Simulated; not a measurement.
**In started on a Ge site in diamond Ge, 128 atoms, charge −1**

All numbers come from an electronic-structure code (PAW, plane waves, no spin–orbit coupling) at the single k point (¼, ¼, ¼) without its symmetry partners. The atoms were relaxed with PBEsol in a fixed cell; other functionals are single points on those atoms unless said otherwise. The valence top and gap of the host come from its small cell on a dense mesh, with the band extrema sought between the mesh points, lined up by the mean potential, PBEsol gap 0.00 eV, r²SCAN gap 0.35 eV. The charge correction uses an assumed dielectric constant of 16.0.

Cell: a = 16.053 Å, b = 16.053 Å, c = 16.053 Å, α = 60.00°, β = 60.00°, γ = 60.00°.

Nearest atoms after relaxation, from the placed atom (for vacancies from the middle of the vacant sites): Ge at 2.55 Å, Ge at 2.55 Å, Ge at 2.55 Å, Ge at 2.56 Å.

Chemical potentials μ are those of reference phases of the elements at zero temperature by the same functional (the usual solids, diamond for C, grey Sn, and the molecules H2, N2, O2, F2, Cl2, Br2 and S8).

| functional | E(defect) − E(host) − Σ nμ + q·E_VBM (eV) | monopole (eV) | alignment (eV) | formation energy at E_F = VBM (eV) | moment (μB) | wall time, shared host |
| --- | --- | --- | --- | --- | --- | --- |
| PBEsol | 0.65 | 0.09 | -0.02 | 0.72 | 0 (no spin) | 9.7 s on NVIDIA GB200 (relaxation) |
| r²SCAN | 0.66 | 0.09 | -0.02 | 0.73 | 0 (no spin) | 15 s on NVIDIA GB200 |

r²SCAN one-electron levels near the gap (the ten most localised at most), from the host's valence top, not corrected for the charge's images:

```
level (eV)  spin  filling  atoms sharing it  element of the atom with most weight
     -0.03  both     2.00              94.6                                spread
     -0.03  both     2.00              94.7                                spread
      0.48  both     0.00             121.2                                spread
```

The runs had no spin polarisation though PBEsol leaves holes or close levels at the Fermi level; a state of higher spin may be lower.

One k point and a cell of this size can leave errors of several tenths of an eV in such numbers.
